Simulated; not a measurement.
All numbers below come from DFT PBE, scalar-relativistic, plane waves, PAW. Settings: cutoff 420 eV, Γ-centred meshes spaced at most about 0.3 Å⁻¹, and about 0.25 Å⁻¹ or finer for metals (2π included), Gaussian smearing. No spin polarisation.

Temperature and zero-point effects are left out.

Two relaxed structures of ScB4:

1. Space group P-43m (No. 215), cubic, a = 3.919 Å. Sc is surrounded by 4 B at 2.34 Å; B has 3 B at 1.72 Å and 1 Sc at 2.34 Å.

2. Space group P4/mmm (No. 123), tetragonal, a = 4.020 Å, c = 3.085 Å. Around Sc lie 16 B at 2.66 Å and 2 Sc at 3.08 Å; B is surrounded by 3 B at 1.63–1.69 Å, 1 B at 2.39 Å and 4 Sc at 2.66 Å.

Task: Which is lower in energy, and by how much?

Result: Cell 2 is lower, by 1.21 eV/atom. Cell 1 has space group P-43m (No. 215), 12.0 Å³/atom and no gap on its mesh; cell 2 has space group P4/mmm (No. 123), 10.0 Å³/atom and no gap. Counting B atoms around Sc (those within 1.25 times the shortest such distance or 1.15 times the sum of covalent radii), cell 1 has Sc 4 and cell 2 has Sc 16. Cell 1 holds B–B units of three or more atoms (shortest 1.72 Å); cell 2 holds B–B nets (shortest 1.63 Å). The denser one is the lower, and pressure would at first widen the difference. Both come from invented guesses.

Cells relaxed within their symmetry can be saddle points.
